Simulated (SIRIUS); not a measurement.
**TePt under changes of volume**

One of the cells (23.715 Å³/atom); the others are scaled copies at fixed shape and fractional positions:

```xyz
2
Lattice="0.0000 2.8730 2.8730 2.8730 0.0000 2.8730 2.8730 2.8730 0.0000" Properties=species:S:1:pos:R:3 pbc="T T T"
Te    4.3095    4.3095    4.3095
Pt    0.0000    0.0000    0.0000
```

The cell was built by a generator and needn't be a form met in nature.

* Program: SIRIUS 7.10.0
* Functional: PBE
* Potentials or basis: PseudoDojo 0.4.1 PBE standard (scalar relativistic)
* Cutoff: 1152 eV
* Density cutoff: 4606 eV
* k mesh: 8 × 8 × 8
* Occupations: fermi-dirac, width 0.05 eV
* Spin: no spin polarisation

| volume (Å³/atom) | energy over the lowest point (meV/atom) | pressure (GPa) |
| --- | --- | --- |
| 22.292 | 350.62 | 31.6 |
| 22.766 | 264.00 | 27.0 |
| 23.241 | 190.34 | 22.9 |
| 23.715 | ? | ? |
| 24.189 | 76.54 | 15.9 |
| 24.663 | 34.11 | 12.9 |
| 25.138 | 0.00 | 10.2 |

**Question.** What does the run at 23.715 Å³/atom give?

**Answer.** Energy over the lowest point 128.26 meV/atom; pressure 19.2 GPa.

Worked out: A Birch-Murnaghan fit of order 3 (a polynomial in V^(-2/3)) to the other rows has no minimum within the range. It gives 128.24 meV/atom at 23.715 Å³/atom, against the run's 128.26, and -dE/dV = 19.2 GPa, against 19.2.

Energies are extrapolated to zero smearing.

Run times: 7 timed runs behind this (PBE single point; inputs of 2 atoms) took 58 to 63 s of wall time each (median 60 s), on one thread of Arm Neoverse V2. The hosts were shared with other jobs, which can slow a run.
